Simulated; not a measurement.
## CsAuCl₃, settings compared

Input:

```yaml
crystal:
  lattice:
    - [0.0, 7.460069, 0.0]
    - [7.460069, 0.0, 0.0]
    - [3.730034, 3.730034, -5.43598]
  atoms:
    - { symbol: Au, position: [0.0, 0.0, 0.0] }
    - { symbol: Au, position: [0.5, 0.5, 0.0] }
    - { symbol: Cl, position: [0.222, 0.222, 0.0] }
    - { symbol: Cl, position: [0.222, 0.778, 0.0] }
    - { symbol: Cl, position: [0.778, 0.778, 0.0] }
    - { symbol: Cl, position: [0.778, 0.222, 0.0] }
    - { symbol: Cl, position: [0.7122, 0.7122, 0.5756] }
    - { symbol: Cl, position: [0.2878, 0.2878, 0.4244] }
    - { symbol: Cs, position: [0.75, 0.25, 0.5] }
    - { symbol: Cs, position: [0.25, 0.75, 0.5] }
  symmetry: { tolerance: 0.0003 }
kpoints:
  mp_grid: { grid: [4, 4, 4], shift: [0, 0, 0] }
magnetization:
  spin_polarized: false
scf:
  occupations: { method: fermi_dirac }
hamiltonian:
  pseudopotentials: { kind: paw }
  xc: pbe
basis:
  ecutwfc: 420
output:
  forces: true
  stress: true
  eigenvalues: true
```

The command:

```bash
dft run input.yaml --threads 1 --pin off --max-ram 2560MiB --backend cpu --events-out ev --progress --plain --runs-dir out
```

Origin of the cell: a known structure type with other elements, at an estimated volume, so it need not be a known compound.

The smearing width isn't typed, so it takes its default of 0.1 eV.

Output of this run (shortened):

```
SCF iter   1: F=—  HF=-44127.805418 eV  Δρ=1.24e-3  dr2=5.84e-3  defer=17
SCF iter   2: F=—  HF=-44127.805900 eV  Δρ=5.80e-4  dr2=6.07e-4  defer=18
SCF iter   3: F=—  HF=-44127.806133 eV  Δρ=3.06e-4  dr2=1.17e-4  defer=9
SCF iter   4: F=—  HF=-44127.806390 eV  Δρ=9.45e-5  dr2=3.47e-5  defer=9
SCF iter   5: F=—  HF=-44127.806239 eV  Δρ=2.60e-5  dr2=2.33e-6  defer=9
SCF iter   6: F=—  HF=-44127.806241 eV  Δρ=8.10e-6  dr2=3.37e-7  defer=9
SCF iter   7: F=-44127.806241 eV  HF=-44127.806241 eV  Δρ=3.05e-6  dr2=4.17e-8
SCF 1 converged in 7 iterations: F = -44127.806241 eV  dr2 = 4.17e-8
SCF converged after 7 iterations
Free energy (F): -44127.806241 eV
Harris-Foulkes:  -44127.806241 eV  (|F-HF|=1.54e-9)
Internal energy: -44127.799891 eV  (E = F + TS)
E sigma→0 (E₀):  -44127.803066 eV
Entropy (-TS):   -0.006350 eV (-0.635 meV/atom)
Fermi energy:    4.666676 eV
--- Per-component energies (eV) ---
  E_band       = -1149.645179
  E_kinetic    = 2458.546620
  E_local      = -9596.973393  (includes V_loc(G=0)·N_el)
  E_nonlocal   = 380.192380
  E_hartree    = 3943.518402
  E_xc         = -1446.266639
  E_vxc        = -1533.726074  (∫ρ·V_xc dr)
  E_paw        = -33501.690560  (= ΣΔE_a)
  E_vpaw       = -744.723860  (= ΣTr[D̂ρ^β])
  E_aug_tail   = 0.003323  (compensation charges beyond the density's cutoff)
  E_ewald      = -6365.130024
  E_smearing   = -0.006350  (= −TS)
  Σ components = -44127.806241   (vs F -44127.806241, Δ=0.00e0)
--- Forces (eV/Å), atoms counted from 1 ---
  atom   1  Au    -0.000000     0.000000     0.000000
  atom   2  Au    -0.000000     0.000000     0.000000
  atom   3  Cl     0.086665     0.086665    -0.000000
[… 2 lines left out …]
  atom   6  Cl     0.086665    -0.086665    -0.000000
  atom   7  Cl     0.000000     0.000000     0.007016
  atom   8  Cl    -0.000000    -0.000000    -0.007016
  atom   9  Cs    -0.000000     0.000000    -0.000000
  atom  10  Cs     0.000000    -0.000000     0.000000
  max |Σ_I F_I| component: 2.78e-17 eV/Å
--- Stress (GPa, compression-positive) ---
        1.322571       0.000000       0.000000
        0.000000       1.322571       0.000000
        0.000000       0.000000       1.444150
  P = ⅓ Tr σ = 1.3631 GPa (13.631 kbar)
```

The same input was run again with these changes:

1. `basis.ecutwfc` 420 → "29.4 Ry"
2. `scf.occupations.method` fermi_dirac → tetrahedron_uncorrected
3. `hamiltonian.pseudopotentials` { kind: paw } → { kind: nc, accuracy: standard }; `kpoints.mp_grid.grid` [4, 4, 4] → [3, 3, 3]
4. `kpoints.mp_grid.grid` [4, 4, 4] → [1, 1, 1]

| run | end | SCF iterations | P (GPa) | max force component (eV/Å) | moment (μB) | ΔE(σ→0) (meV/atom) |
| --- | --- | --- | --- | --- | --- | --- |
| base | converged | 7 | 1.36 | 0.087 | – | 0 |
| 1 | converged | 7 | 1.36 | 0.087 | – | 0.14 |
| 2 | converged | 7 | 1.36 | 0.080 | – | -0.19 |
| 3 | converged | 10 | 1.56 | 0.204 | – | – |
| 4 | converged | 8 | 3.90 | 0.599 | – | 182.09 |

Energies are compared only where functional, datasets, charge and starting cell are the same.

Not properties of the system: run 3 (too coarse or loose: `kpoints.mp_grid.grid` = [3, 3, 3]), run 4 (too coarse or loose: `kpoints.mp_grid.grid` = [1, 1, 1]).

Caveats of the base run: no spin-orbit coupling, though heavy elements are present.

Run 1: the cutoff lies below the datasets' advice.
Run 3: the cutoff lies below the datasets' advice.

Time of the base run: 13 s on 1 thread of Intel(R) Xeon(R) Platinum 8375C CPU @ 2.90GHz (Ice Lake), with other jobs on the host, peak memory 0.68 GiB, from the program's own first density.
